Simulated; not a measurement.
Theory: DFT PBE, scalar-relativistic, plane waves, PAW. Cutoff 420 eV, Γ-centred meshes of about 0.25 Å⁻¹ or finer for metals and 0.3 Å⁻¹ for insulators (2π included), Gaussian smearing. No spin polarisation.

A search over trial structures of Ca2ZrN2 gave this relaxed cell.

```xyz
5
Lattice="3.3645 0.0000 0.0000 -1.6823 2.9137 0.0000 0.0000 0.0000 8.8961" Properties=species:S:1:pos:R:3 pbc="T T T"
Ca    0.0000    1.9425    2.6981
Ca    1.6823    0.9712    6.1980
Zr    0.0000    0.0000    0.0000
N     1.6823    0.9712    1.2507
N     0.0000    1.9425    7.6454
```

Problem. Is this structure dynamically stable?

Solution. As far as tested, yes. The phonons on a 3×3×1 q mesh of the computed 5-atom cell show no imaginary mode. (Phonon run: 12×12×4 k mesh, Gaussian smearing of 0.10 eV.) After random moves of the atoms it relaxes back. The optical modes at Γ run from 131 to 492 cm⁻¹. Around Ca lie 3 N at 2.42 Å and 3 Zr at 3.32 Å; Zr is surrounded by 6 N at 2.31 Å and 6 Ca at 3.32 Å; N has 3 Zr at 2.31 Å and 3 Ca at 2.42 Å. The phonon run warned that its eigensolver hadn't fully converged.

Phonons of metals hang on the k mesh and the smearing.

Wall-clock times, where recorded: PBE cell relaxation (5 atoms), 79 s on one thread; PBE phonon run, 9.9 min on 3 threads. They ran on Intel Xeon at 2.5 GHz (Skylake/Cascade Lake). Each time covers all that its run computed. The hosts were shared, and the program was a development build.
